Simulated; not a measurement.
# Rb2ZrBr6 (element-swapped structure): how the settings move a single-point run

Aim: see which settings change the result for Rb2ZrBr6 (element-swapped structure), by how much, and at what cost.

Program: an electronic-structure code. Level of theory: reference: DFT PBE, plane waves, PAW, scalar-relativistic, no spin polarisation. These are calculated values, not measurements.

**1. The structure to begin with**

The structure is cubic, space group Fm-3m (No. 225). The conventional cell has a = 10.539 Å, b = 10.539 Å, c = 10.539 Å, α = 90.00°, β = 90.00°, γ = 90.00°. Zr (site symmetry m-3m) has 6 Br at 2.53 Å as nearest neighbours. Around Rb (site symmetry -43m) lie 12 Br at 3.73 Å. Around Br (site symmetry 4mm) lie 1 Zr at 2.53 Å.

Coordinates:

```
CELL_PARAMETERS angstrom
0.00000 5.26972 5.26972
5.26972 0.00000 5.26972
5.26972 5.26972 0.00000
ATOMIC_POSITIONS crystal
Zr 0.00000 0.00000 0.00000
Rb 0.25000 0.25000 0.25000
Rb 0.75000 0.75000 0.75000
Br 0.76000 0.24000 0.24000
Br 0.24000 0.76000 0.24000
Br 0.24000 0.76000 0.76000
Br 0.76000 0.24000 0.76000
Br 0.24000 0.24000 0.76000
Br 0.76000 0.76000 0.24000
```

**2. The reference run**

input.yaml reads:

```yaml
crystal:
  lattice:
    - [0.0, 5.269718, 5.269718]
    - [5.269718, 0.0, 5.269718]
    - [5.269718, 5.269718, 0.0]
  atoms:
    - { symbol: Zr, position: [0.0, 0.0, 0.0] }
    - { symbol: Rb, position: [0.25, 0.25, 0.25] }
    - { symbol: Rb, position: [0.75, 0.75, 0.75] }
    - { symbol: Br, position: [0.76, 0.24, 0.24] }
    - { symbol: Br, position: [0.24, 0.76, 0.24] }
    - { symbol: Br, position: [0.24, 0.76, 0.76] }
    - { symbol: Br, position: [0.76, 0.24, 0.76] }
    - { symbol: Br, position: [0.24, 0.24, 0.76] }
    - { symbol: Br, position: [0.76, 0.76, 0.24] }
  symmetry: { tolerance: 0.0003 }
kpoints:
  mp_grid: { grid: [3, 3, 3], shift: [0, 0, 0] }
magnetization:
  spin_polarized: false
scf:
  occupations: { method: fermi_dirac }
hamiltonian:
  pseudopotentials: { kind: paw }
  xc: pbe
basis:
  ecutwfc: 420
output:
  forces: true
  stress: true
  eigenvalues: true
```

Command:

```
$ dft run input.yaml --threads 1 --pin off --max-ram 2560MiB --backend cpu --events-out ev --progress --plain --runs-dir out
```

Output, shortened:

```text
Warning: RAYON_NUM_THREADS=1 ignored (pool sized by the plan → 1); use --threads N
[...]
Pseudopotentials: kind: paw
Pseudopotential: Zr, paw, valence charge 12, recommended cutoff 420 eV (normal), Zr.paw
Pseudopotential: Rb, paw, valence charge 9, recommended cutoff 420 eV (normal), Rb.paw
Pseudopotential: Br, paw, valence charge 7, recommended cutoff 420 eV (normal), Br.paw
Functional definition: PBE
[...]
Crystal: 9 atoms, lattice volume = 292.679 Å³
Basis set: ecut = 420 eV, 5769 PW (Γ), exchange–correlation on 100×100×100 points (8 copies of the dense FFT grid, shifted against one another)
Bands: 45, of which v1, the nominal top of the filled ones, is band 36 counted from 1 (35 counted from 0)
Symmetry: 48 space group operations
Space group: Fm-3m (ITA 225), of the structure as read, at distance tolerance 2.0e-3 Å
k-points: 4 of 27
[...]
SCF iter   1: F=—  HF=-27431.868993 eV  |F-HF|=—  |Δ(HF+E_count)|=         —  Δρ=4.23e-4  dr2=6.25e-4  ethr=1.77e-3  ⟨swp⟩=10.8  Hψ=958  notcnv=0
[...]
SCF iter   7: F=-27431.872318 eV  HF=-27431.872318 eV  |F-HF|=2.43e-8  |Δ(HF+E_count)|=   7.76e-9  Δρ=1.97e-6  dr2=3.04e-8  ethr=1.39e-10  ⟨swp⟩=9.8  Hψ=790  notcnv=0
[...]
SCF converged after 7 iterations
Free energy (F): -27431.872318 eV
[...]
E sigma→0 (E₀):  -27431.872317 eV
Entropy (-TS):   -0.000002 eV (-0.000 meV/atom)
Fermi energy:    4.613989 eV
[...]
--- Forces (eV/Å), atoms counted from 1 ---
  atom   1  Zr    -0.00000000     0.00000000     0.00000000
  atom   2  Rb     0.00000000     0.00000000    -0.00000000
  atom   3  Rb    -0.00000000    -0.00000000    -0.00000000
  atom   4  Br     1.34573914    -0.00000000     0.00000000
  atom   5  Br    -0.00000000     1.34573914    -0.00000000
  atom   6  Br    -1.34573914     0.00000000    -0.00000000
  atom   7  Br     0.00000000    -1.34573914    -0.00000000
  atom   8  Br     0.00000000     0.00000000     1.34573914
[...]
--- Stress (GPa, compression-positive) ---
        4.839262      -0.000000       0.000000
       -0.000000       4.839262       0.000000
        0.000000       0.000000       4.839262
  P = ⅓ Tr σ = 4.8393 GPa (48.393 kbar)
--- Band table (eV) ---
[...]
```

Run time: 4.2 s. Hardware: 1 thread of Arm Neoverse V1, shared host; peak memory 0.46 GiB.

**3. Variant: n_extra_bands 4, dispersion d4**

Changes to input.yaml since step 2:

```diff
@@ -22,2 +22,3 @@
   occupations: { method: fermi_dirac }
+  n_extra_bands: 4
 hamiltonian:
@@ -25,2 +26,3 @@
   xc: pbe
+  dispersion: d4
 basis:
```

Command:

```
$ dft run input.yaml --threads 1 --pin off --max-ram 2560MiB --backend cpu --events-out ev --progress --plain --runs-dir out
```

Output, shortened:

```text
Warning: RAYON_NUM_THREADS=1 ignored (pool sized by the plan → 1); use --threads N
scf.n_extra_bands = 4 over 36 filled bands (N_el = 72.0): the run solves 40 bands
[...]
[... 5 set-up lines as earlier in the session ...]
[...]
Crystal: 9 atoms, lattice volume = 292.679 Å³
Basis set: ecut = 420 eV, 5769 PW (Γ), exchange–correlation on 100×100×100 points (8 copies of the dense FFT grid, shifted against one another)
Bands: 40, of which v1, the nominal top of the filled ones, is band 36 counted from 1 (35 counted from 0)
[... 2 set-up lines as earlier in the session ...]
[...]
SCF converged after 7 iterations
Free energy (F): -27433.609868 eV
[...]
E sigma→0 (E₀):  -27433.609867 eV
Entropy (-TS):   -0.000002 eV (-0.000 meV/atom)
Fermi energy:    4.613964 eV
[...]
--- Forces (eV/Å), atoms counted from 1 ---
  atom   1  Zr    -0.00000000     0.00000000     0.00000000
  atom   2  Rb     0.00000000     0.00000000     0.00000000
  atom   3  Rb     0.00000000    -0.00000000     0.00000000
  atom   4  Br     1.35285993    -0.00000000    -0.00000000
  atom   5  Br     0.00000000     1.35285993     0.00000000
  atom   6  Br    -1.35285993     0.00000000    -0.00000000
  atom   7  Br    -0.00000000    -1.35285993    -0.00000000
  atom   8  Br    -0.00000000     0.00000000     1.35285993
[...]
--- Stress (GPa, compression-positive) ---
        3.914615       0.000000       0.000000
        0.000000       3.914615       0.000000
        0.000000       0.000000       3.914615
  P = ⅓ Tr σ = 3.9146 GPa (39.146 kbar)
--- Band table (eV) ---
[...]
```

It took 3.9 s on 1 thread of Arm Neoverse V1, shared host; peak memory 0.47 GiB.

The energy moves by -193.1 meV/atom, nearly all of it the dispersion term itself (-193.1 meV/atom); that offset belongs to the model and is no gain or loss of stability; the pressure goes from 4.8 to 3.9 GPa.

**4. Changed: xc pbesol**

Changes to input.yaml since step 2:

```diff
@@ -24,3 +24,3 @@
   pseudopotentials: { kind: paw }
-  xc: pbe
+  xc: pbesol
 basis:
@@ -31 +31,5 @@
   eigenvalues: true
+  write_density: true
+  write_potential: true
+  elf: true
+  volumetric_format: npy
```

Command:

```
$ dft run input.yaml --threads 1 --pin off --max-ram 2560MiB --backend cpu --events-out ev --progress --plain --runs-dir out
```

Output:

```text
Warning: RAYON_NUM_THREADS=1 ignored (pool sized by the plan → 1); use --threads N
Engine: dft, aarch64-unknown-linux-gnu
[... 4 set-up lines as earlier in the session ...]
Functional definition: PBEsol
  exchange = pbesol_x
  correlation = pbesol_c
Crystal: 9 atoms, lattice volume = 292.679 Å³
Basis set: ecut = 420 eV, 5769 PW (Γ), exchange–correlation on 100×100×100 points (8 copies of the dense FFT grid, shifted against one another)
Bands: 45, of which v1, the nominal top of the filled ones, is band 36 counted from 1 (35 counted from 0)
[... 2 set-up lines as earlier in the session ...]
k-points: 4 of 27
Non-local potential: Zr, projectors of the file, l = 0: 3, l = 1: 2, l = 2: 2, l = 3: 2
Non-local potential: Rb, projectors of the file, l = 0: 3, l = 1: 2, l = 2: 2
Non-local potential: Br, projectors of the file, l = 0: 2, l = 1: 2, l = 2: 2
PAW form: soft (Blöchl's): semilocal exchange-correlation on the pseudo side does not see the compensation charge
PAW frozen core: Zr, regenerated for the run's functional, and the local potential with it (the file was generated under x = pbe(κ = 0.804, μ = 0.2195149727645171), c = pbe(β = 0.06672455060314922))
PAW frozen core: Rb, regenerated for the run's functional, and the local potential with it (the file was generated under x = pbe(κ = 0.804, μ = 0.2195149727645171), c = pbe(β = 0.06672455060314922))
PAW frozen core: Br, regenerated for the run's functional, and the local potential with it (the file was generated under x = pbe(κ = 0.804, μ = 0.2195149727645171), c = pbe(β = 0.06672455060314922))
PAW one-centre angular grid: Zr, 590 points (default); XC on 64 Gauss nodes
PAW one-centre angular grid: Rb, 110 points (default); XC on 64 Gauss nodes
PAW one-centre angular grid: Br, 110 points (default); XC on 64 Gauss nodes
Initial density: superposition of atomic densities (neutral atoms: chi_scale 0, normalization atom), corrected by the library's trained network
Initial wavefunctions: pseudopotential atomic-orbital guess
Functional: x = pbesol(κ = 0.804, μ = 0.12345679012345678), c = pbesol(β = 0.046)
SCF iter   1: F=—  HF=-26995.809074 eV  |F-HF|=—  |Δ(HF+E_count)|=         —  Δρ=1.99e-3  dr2=2.26e-2  ethr=1.77e-3  ⟨swp⟩=11.0  Hψ=963  notcnv=0
preconditioner: auto → Resta (q_TF=auto, 2.160 Å⁻¹)  ε∞=3.5  [insulator: Δε(μ)=2.758 eV  Ē_g=10.699 eV  σ=0.100 eV  W_gap=1.00  n_scr=58 (ndim 8)  ℏωp=16.8 eV  f_vac=0.024  D(μ)=0.00/eV (n_scr^D=0)  ε∞_Penn≈3.5]
SCF iter   2: F=—  HF=-26995.808037 eV  |F-HF|=—  |Δ(HF+E_count)|=   1.04e-3  Δρ=9.83e-4  dr2=3.16e-3  ethr=3.14e-5  ⟨swp⟩=2.2  Hψ=350  notcnv=0
SCF iter   3: F=—  HF=-26995.808083 eV  |F-HF|=—  |Δ(HF+E_count)|=   4.55e-5  Δρ=3.56e-4  dr2=4.07e-4  ethr=4.39e-6  ⟨swp⟩=2.0  Hψ=318  notcnv=0
SCF iter   4: F=—  HF=-26995.808251 eV  |F-HF|=—  |Δ(HF+E_count)|=   1.68e-4  Δρ=6.06e-5  dr2=1.51e-5  ethr=5.65e-7  ⟨swp⟩=2.5  Hψ=285  notcnv=0
SCF iter   5: F=—  HF=-26995.808192 eV  |F-HF|=—  |Δ(HF+E_count)|=   5.94e-5  Δρ=1.31e-5  dr2=7.38e-7  ethr=2.10e-8  ⟨swp⟩=2.0  Hψ=282  notcnv=0
SCF iter   6: F=-26995.808193 eV  HF=-26995.808193 eV  |F-HF|=2.78e-9  |Δ(HF+E_count)|=   1.10e-6  Δρ=3.44e-6  dr2=9.68e-8  ethr=1.39e-10  ⟨swp⟩=17.2  Hψ=1612  notcnv=0
SCF 1 converged in 6 iterations: F = -26995.808193 eV  dr2 = 9.68e-8
SCF converged after 6 iterations
Free energy (F): -26995.808193 eV
Harris-Foulkes:  -26995.808193 eV  (|F-HF|=2.78e-9)
Internal energy: -26995.808191 eV  (E = F + TS)
E sigma→0 (E₀):  -26995.808192 eV
Entropy (-TS):   -0.000002 eV (-0.000 meV/atom)
Fermi energy:    4.488214 eV
--- Per-component energies (eV) ---
  E_band       = -460.426067
  E_kinetic    = 1527.594474
  E_local      = -3749.411428  (includes V_loc(G=0)·N_el)
  E_nonlocal   = 853.415294
  E_hartree    = 1113.400789
  E_xc         = -1993.081362
  E_vxc        = -1092.009195  (∫ρ·V_xc dr)
  E_paw        = -21255.049331  (= ΣΔE_a)
  E_vpaw       = -226.825267  (= ΣTr[D̂ρ^β])
  E_aug_tail   = 0.000017  (compensation charges beyond the density's cutoff)
  E_ewald      = -3493.643327
  E_core_change = 0.966684  (= ΣΔE_core)
  E_smearing   = -0.000002  (= −TS)
  E_closure    = 0.000000  (closes the sum)
  Σ components = -26995.808193   (vs F -26995.808193, Δ=0.00e0)
--- Forces (eV/Å), atoms counted from 1 ---
  atom   1  Zr    -0.00000000    -0.00000000    -0.00000000
  atom   2  Rb    -0.00000000    -0.00000000     0.00000000
  atom   3  Rb    -0.00000000     0.00000000    -0.00000000
  atom   4  Br     1.11771794    -0.00000000    -0.00000000
  atom   5  Br     0.00000000     1.11771794     0.00000000
  atom   6  Br    -1.11771794     0.00000000     0.00000000
  atom   7  Br    -0.00000000    -1.11771794    -0.00000000
  atom   8  Br     0.00000000    -0.00000000     1.11771794
  atom   9  Br     0.00000000     0.00000000    -1.11771794
  max |Σ_I F_I| component: 4.44e-16 eV/Å
--- Stress (GPa, compression-positive) ---
        2.975111       0.000000       0.000000
        0.000000       2.975111      -0.000000
       -0.000000      -0.000000       2.975111
  P = ⅓ Tr σ = 2.9751 GPa (29.751 kbar)
--- Band table (eV) ---
  k-point 0: bands = ["-45.1101", "-23.2586", "-23.2586", "-23.2586", "-21.9837", "-21.9808", "-10.7426", "-10.1283", "-10.1283", "-10.0738", "-10.0738", "-10.0738", "-6.1364", "-6.1364", "-6.1364", "-6.0928", "-6.0928", "-6.0928", "-0.5597", "0.3442", "0.3442", "0.3442", "0.7451", "0.7451", "0.7451", "0.8142", "0.8142", "2.1751", "2.1751", "2.1751", "2.8311", "2.8311", "2.8311", "3.0766", "3.0766", "3.0766", "5.9388", "5.9388", "5.9388", "7.5074", "8.6349", "8.8494", "8.8494", "9.5197", "9.5197"]
  k-point 1: bands = ["-45.1101", "-23.2586", "-23.2586", "-23.2586", "-21.9828", "-21.9814", "-10.6662", "-10.1884", "-10.1809", "-10.1809", "-10.0249", "-10.0249", "-6.1141", "-6.1141", "-6.0918", "-6.0918", "-6.0831", "-6.0653", "-0.2482", "0.3859", "0.4166", "0.4166", "0.5686", "0.5902", "0.5902", "1.1917", "1.1917", "1.8419", "1.8419", "1.9496", "2.3355", "2.7401", "2.7401", "2.7696", "2.7696", "2.8663", "6.0526", "6.1808", "6.1808", "8.5330", "9.1018", "9.1018", "9.2377", "9.6348", "9.6348"]
  k-point 2: bands = ["-45.1101", "-23.2586", "-23.2586", "-23.2586", "-21.9828", "-21.9814", "-10.6485", "-10.2603", "-10.1230", "-10.0895", "-10.0895", "-10.0710", "-6.0993", "-6.0993", "-6.0874", "-6.0844", "-6.0844", "-6.0627", "-0.1845", "0.1621", "0.2854", "0.6354", "0.6354", "0.8081", "0.9183", "0.9183", "1.2089", "1.8905", "1.8905", "1.9627", "2.0342", "2.4506", "2.4506", "2.6527", "2.6527", "3.0574", "5.9098", "6.4244", "6.4244", "8.2958", "8.8775", "9.5004", "9.5751", "9.6922", "10.0038"]
  k-point 3: bands = ["-45.1101", "-23.2586", "-23.2586", "-23.2586", "-21.9821", "-21.9821", "-10.6070", "-10.2989", "-10.1822", "-10.0907", "-10.0889", "-10.0287", "-6.0954", "-6.0878", "-6.0764", "-6.0731", "-6.0730", "-6.0699", "0.0048", "0.1942", "0.3983", "0.4928", "0.5236", "0.6608", "0.9733", "1.0862", "1.2753", "1.8235", "1.8385", "2.0055", "2.0769", "2.0798", "2.4559", "2.5590", "2.6696", "2.7949", "6.1205", "6.3746", "6.4426", "8.4824", "9.1350", "9.6608", "9.8384", "10.1644", "10.5364"]
```

It took 5.7 s on 1 thread of Arm Neoverse V1, shared host; peak memory 0.47 GiB.

A change of functional puts the total energy on another scale; the pressure goes from 4.8 to 3.0 GPa, the gap on the mesh goes from 2.90 to 2.83 eV and the largest force goes from 1.35 to 1.12 eV/Å. At this fixed cell a lower pressure means that this functional prefers a smaller volume than the reference.

**5. Changed: chi_scale 0.3**

Changes to input.yaml since step 2:

```diff
@@ -22,2 +22,3 @@
   occupations: { method: fermi_dirac }
+  initial_density: { chi_scale: 0.3 }
 hamiltonian:
@@ -31 +32,5 @@
   eigenvalues: true
+  write_density: true
+  write_potential: true
+  elf: true
+  volumetric_format: npy
```

Command:

```
$ dft run input.yaml --threads 1 --pin off --max-ram 2560MiB --backend cpu --events-out ev --progress --plain --runs-dir out
```

Output, shortened:

```text
Warning: RAYON_NUM_THREADS=1 ignored (pool sized by the plan → 1); use --threads N
[...]
[... 5 set-up lines as earlier in the session ...]
[...]
Crystal: 9 atoms, lattice volume = 292.679 Å³
Basis set: ecut = 420 eV, 5769 PW (Γ), exchange–correlation on 100×100×100 points (8 copies of the dense FFT grid, shifted against one another)
Bands: 45, of which v1, the nominal top of the filled ones, is band 36 counted from 1 (35 counted from 0)
[... 2 set-up lines as earlier in the session ...]
k-points: 4 of 27
[...]
SCF converged after 10 iterations
Free energy (F): -27431.872318 eV
[...]
E sigma→0 (E₀):  -27431.872317 eV
Entropy (-TS):   -0.000002 eV (-0.000 meV/atom)
Fermi energy:    4.613987 eV
[...]
--- Forces (eV/Å), atoms counted from 1 ---
  atom   1  Zr    -0.00000000     0.00000000     0.00000000
  atom   2  Rb     0.00000000    -0.00000000     0.00000000
  atom   3  Rb    -0.00000000     0.00000000    -0.00000000
  atom   4  Br     1.34570083    -0.00000000    -0.00000000
  atom   5  Br    -0.00000000     1.34570083    -0.00000000
  atom   6  Br    -1.34570083     0.00000000     0.00000000
  atom   7  Br     0.00000000    -1.34570083     0.00000000
  atom   8  Br     0.00000000     0.00000000     1.34570083
[...]
--- Stress (GPa, compression-positive) ---
        4.839212       0.000000      -0.000000
        0.000000       4.839212       0.000000
       -0.000000       0.000000       4.839212
  P = ⅓ Tr σ = 4.8392 GPa (48.392 kbar)
--- Band table (eV) ---
[...]
```

Wall time 7.7 s (1 thread of Arm Neoverse V1, shared host); peak memory 0.47 GiB.

With the changed start the energy agrees within 0.5 meV/atom.

**6. Variant: ecutwfc 40.4 Ry**

Changes to input.yaml since step 2:

```diff
@@ -26,3 +26,3 @@
 basis:
-  ecutwfc: 420
+  ecutwfc: "40.4 Ry"
 output:
```

Command:

```
$ dft run input.yaml --threads 1 --pin off --max-ram 2560MiB --backend cpu --events-out ev --progress --plain --runs-dir out
```

Output, shortened:

```text
Warning: RAYON_NUM_THREADS=1 ignored (pool sized by the plan → 1); use --threads N
[...]
[... 5 set-up lines as earlier in the session ...]
[...]
Crystal: 9 atoms, lattice volume = 292.679 Å³
Basis set: ecut = 549.6700021689576 eV, 8609 PW (Γ), exchange–correlation on 120×120×120 points (8 copies of the dense FFT grid, shifted against one another)
Bands: 45, of which v1, the nominal top of the filled ones, is band 36 counted from 1 (35 counted from 0)
[... 2 set-up lines as earlier in the session ...]
k-points: 4 of 27
[...]
SCF converged after 7 iterations
Free energy (F): -27431.877595 eV
[...]
E sigma→0 (E₀):  -27431.877595 eV
Entropy (-TS):   -0.000002 eV (-0.000 meV/atom)
Fermi energy:    4.613956 eV
[...]
--- Forces (eV/Å), atoms counted from 1 ---
  atom   1  Zr    -0.00000000     0.00000000    -0.00000000
  atom   2  Rb    -0.00000000    -0.00000000     0.00000000
  atom   3  Rb    -0.00000000     0.00000000     0.00000000
  atom   4  Br     1.34482807    -0.00000000     0.00000000
  atom   5  Br     0.00000000     1.34482807    -0.00000000
  atom   6  Br    -1.34482807     0.00000000    -0.00000000
  atom   7  Br     0.00000000    -1.34482807     0.00000000
  atom   8  Br     0.00000000    -0.00000000     1.34482807
[...]
--- Stress (GPa, compression-positive) ---
        4.837048      -0.000000      -0.000000
       -0.000000       4.837048       0.000000
        0.000000      -0.000000       4.837048
  P = ⅓ Tr σ = 4.8370 GPa (48.370 kbar)
--- Band table (eV) ---
[...]
```

Wall time 5.7 s (1 thread of Arm Neoverse V1, shared host); peak memory 0.58 GiB.

Changing the cutoff moves the energy by -0.6 meV/atom. More plane waves (549.67 against 420 eV) lower the energy, so the reference carries about that much basis error.

**7. Side by side**

```tsv
run	ending	energy change	pressure (GPa)	gap (eV)	force (eV/Å)	cycles	time
reference	converged	0	4.8	2.90	1.35	7	4.2 s
1: n_extra_bands 4, dispersion d4	converged	-193.1 meV/atom (offset of the dispersion model)	3.9	2.90	1.35	7	3.9 s
2: xc pbesol	converged	not comparable	3.0	2.83	1.12	6	5.7 s
3: chi_scale 0.3	converged	0.0 meV/atom	4.8	2.90	1.35	10	7.7 s
4: ecutwfc 40.4 Ry	converged	-0.6 meV/atom	4.8	2.90	1.34	7	5.7 s
```

Times don't compare one to one where runs were asked for different outputs or read a saved state (see the inputs); cycles may leave out searches for a lower state.

Residual by cycle in the longest SCF loop of each run; runs are numbered as in the table. The quantity is the density residual dr2, in eV.

```tsv
cycle	reference	run 1	run 2	run 3	run 4
1	6.3e-4	9.1e-4	0.0226	411	6.0e-4
2	5.8e-4	4.2e-4	0.00316	20.8	6.5e-4
3	1.6e-4	5.2e-4	4.1e-4	6.38	4.2e-5
4	5.1e-6	5.8e-5	1.5e-5	0.381	8.9e-6
5	1.2e-6	7.4e-6	7.4e-7	0.00878	1.1e-6
6	2.0e-7	1.4e-7	9.7e-8	7.7e-4	1.2e-7
7	3.0e-8	2.4e-9	-	7.6e-5	1.1e-8
8	-	-	-	3.8e-6	-
9	-	-	-	2.1e-7	-
10	-	-	-	4.6e-9	-
```

Of the converged runs whose energies compare with the reference's, «ecutwfc 40.4 Ry» moves the energy most (-0.6 meV/atom). The pressure spans 3.0 to 4.8 GPa over the reference and the converged variants. The gap spans 2.83 to 2.90 eV over the reference and the converged variants.

The reference is no final answer either: the structure is made up and not relaxed.
